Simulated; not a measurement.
InSe (GaSe-type monolayer), relaxed with r2SCAN. In-plane lattice: a = 4.037 Å, b = 4.037 Å, γ = 120.0°; thickness between the outer nuclei 5.32 Å. In has 3 Se at 2.65 Å and 1 In at 2.80 Å; Se has 3 In at 2.65 Å.

```cif
data_structure
_symmetry_space_group_name_H-M 'P 1'
_symmetry_Int_Tables_number 1
_cell_length_a 4.0372
_cell_length_b 4.0372
_cell_length_c 33.7652
_cell_angle_alpha 90.000
_cell_angle_beta 90.000
_cell_angle_gamma 120.000
_cell_volume 476.61
loop_
_atom_site_label
_atom_site_type_symbol
_atom_site_fract_x
_atom_site_fract_y
_atom_site_fract_z
_atom_site_occupancy
In1 In 0.33333 0.66667 0.36719 1
In2 In 0.33333 0.66667 0.28437 1
Se1 Se 0.66667 0.33333 0.40457 1
Se2 Se 0.66667 0.33333 0.24699 1
```
Two periodic directions, a and b.

3 runs of a plane-wave code on this cell differ in the functional (and in the settings that go with it). Levels are in eV from each run's valence top; v1 is the last filled band, c1 the first empty one.

Run A, mean stress 0.0 N/m (compression positive):
```tsv
point	v5	v3	v1	c1	c2	c3
Γ	-0.64	-0.56	-0.06	1.94	3.22	5.33
M	-2.61	-1.64	-0.98	2.55	2.66	4.60
K	-3.26	-1.85	-1.15	2.81	3.50	4.41
(-0.094, 0.177, 0)	-1.65	-0.96	0.00	2.81	4.16	4.38
```

Run B, mean stress -2.0 N/m (compression positive):
```tsv
point	v5	v3	v1	c1	c2	c3
Γ	-0.57	-0.50	-0.09	1.35	2.54	4.89
M	-2.55	-1.58	-0.97	2.14	2.20	4.07
K	-3.20	-1.78	-1.13	2.53	2.99	4.01
(-0.094, 0.177, 0)	-1.62	-0.90	0.00	2.29	3.54	3.93
```

Run C, mean stress -0.1 N/m (compression positive):
```tsv
point	v5	v3	v1	c1	c2	c3
Γ	-0.68	-0.59	-0.06	2.29	3.53	5.85
M	-2.78	-1.78	-1.01	2.91	3.10	4.96
K	-3.47	-2.02	-1.16	3.19	4.01	4.83
(-0.094, 0.177, 0)	-1.76	-1.02	0.00	3.23	4.55	4.80
```

Question: Match the runs to LDA, r2SCAN, HSE06.

Answer: A is r2SCAN, B is LDA, C is HSE06. In order of the gap: LDA 1.35, r2SCAN 1.94, HSE06 2.29 eV.

No spin polarisation. The prototype was imposed, so other structures may be more stable.

Spin-orbit coupling is left out, which matters wherever the heavy atoms make up the band edges.

The program warns that its thresholds are loose for a hybrid's stress.

Where an edge lies off the special points, it is a point of the mesh or the k point where a search put PBE's edge or least direct gap, reused for the other functionals, whose own edges may lie a little apart.

Coordinates of k points refer to the reciprocal vectors of the primitive cell of the runs.

The meshes of the hybrids are coarse, so their gaps aren't converged to the digits shown.

Wall time of the runs with 4 atoms in the input: LDA single point, 11 s on 2 threads; PBE band structure, 19 s on 2 threads; r2SCAN single point, 27 s on 2 threads; PBE relaxation, 29 s on one NVIDIA H100 GPU, with 2 threads; r2SCAN relaxation, 39 s on one NVIDIA H100 GPU, with 2 threads; HSE06 single point, 96 s on one NVIDIA H100 GPU, with 2 threads. They ran on 2 threads of AMD EPYC 7R13 (Zen 3), plus one NVIDIA H100 GPU for 3 of the runs. This isn't a like-for-like benchmark. The hosts were shared, so the times are rough. The program was a development build.
